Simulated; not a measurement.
**Equation of state of manganese, simple cubic**

These are results of an electronic-structure code, DFT, r2SCAN, plane waves (500 eV) with PAW, scalar-relativistic, not measurements. (PAW data from PBE, frozen cores regenerated.)

The cell is scaled uniformly from the relaxed one, with fractional coordinates and shape fixed. Energies are extrapolated to zero smearing, pressures are those at the given smearing. Magnetic state: antiferromagnetic.

| V (Å³/atom) | E − E₀ (meV/atom) | P (GPa) | sphere moment (μB) |
| --- | --- | --- | --- |
| 14.667 | 22.0 | 3.74 | 3.20 |
| 15.333 | 11.0 | 2.26 | 3.39 |
| 16.000 | 3.7 | 1.26 | 3.57 |
| 16.667 | 0.0 | 0.02 | 3.71 |
| 17.333 | 2.0 | -1.41 | 3.83 |
| 18.000 | 10.2 | -2.80 | 3.92 |
| 18.667 | 24.1 | -4.04 | 4.00 |

Q: Fit a third-order Birch-Murnaghan equation.

A: V₀ = 16.75 Å³/atom, B₀ = 34 GPa, B₀′ = -3.6.

Time and hardware: 7 timed runs behind this (r2SCAN equation of state) needed 21 to 35 s of wall time each (median 27 s), on one thread of Intel Xeon Platinum 8259CL (Skylake/Cascade Lake). Shared hosts; development build.
